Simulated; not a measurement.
Method: DFT PBE, scalar-relativistic, plane waves, PAW. Settings: cutoff 420 eV, Γ-centred meshes spaced at most about 0.3 Å⁻¹, and about 0.25 Å⁻¹ or finer for metals (2π included), Gaussian smearing. No spin polarisation in the final relaxations.

All energies are static (0 K, no zero-point motion).

Two relaxed structures of LaNb₂O₂:

A.

```xyz
5
Lattice="3.7734 0.0000 0.0000 0.0000 3.7734 0.0000 0.0000 0.0000 5.5514" Properties=species:S:1:pos:R:3 pbc="T T T"
La    0.0000    0.0000    0.0000
Nb    0.0000    1.8867    2.7757
Nb    1.8867    0.0000    2.7757
O     1.8867    1.8867    1.5122
O     1.8867    1.8867    4.0393
```

B.

```xyz
5
Lattice="-1.8515 1.8515 5.8623 1.8515 -1.8515 5.8623 1.8515 1.8515 -5.8623" Properties=species:S:1:pos:R:3 pbc="T T T"
La    0.0000    0.0000    0.0000
Nb    0.0000    1.8515    2.9312
Nb    1.8515    0.0000    2.9312
O     0.0000    0.0000    7.3922
O     0.0000    0.0000    4.3325
```

**Question.** Which is lower in energy, and by how much?

**Answer.** A is lower, by 86 meV/atom. A has space group P4/mmm (No. 123), 15.8 Å³/atom and no gap on its mesh; B has space group I4/mmm (No. 139), 16.1 Å³/atom and no gap. Counting O atoms around La and Nb (those within 1.25 times the shortest such distance or 1.15 times the sum of covalent radii, 1.27 where that leaves under three), A and B both have La 8, Nb 4. Both come from invented guesses. A third cell relaxed alike, in P-3m1, lies 0.48 eV/atom below the lower of the two.

In P4/mmm, I4/mmm an odd number of electrons in the primitive cell allows no gap without spin; a larger cell or a magnetic state could open one. A magnetic state wasn't ruled out in cells without spin, among them P4/mmm. Cells relaxed within their symmetry can be saddle points.

Run times: 3 of the runs behind this (PBE cell relaxation; inputs of 5 atoms) needed 4 to 5.3 min of wall time each, on one thread of Intel Xeon at 2.5 GHz (Skylake/Cascade Lake). Launch command: `dft run input.yaml --threads 1 --pin off --max-ram 2560MiB --backend cpu --events-out ev --progress --plain --runs-dir out`. The hosts were shared with other jobs. The program was a development build.
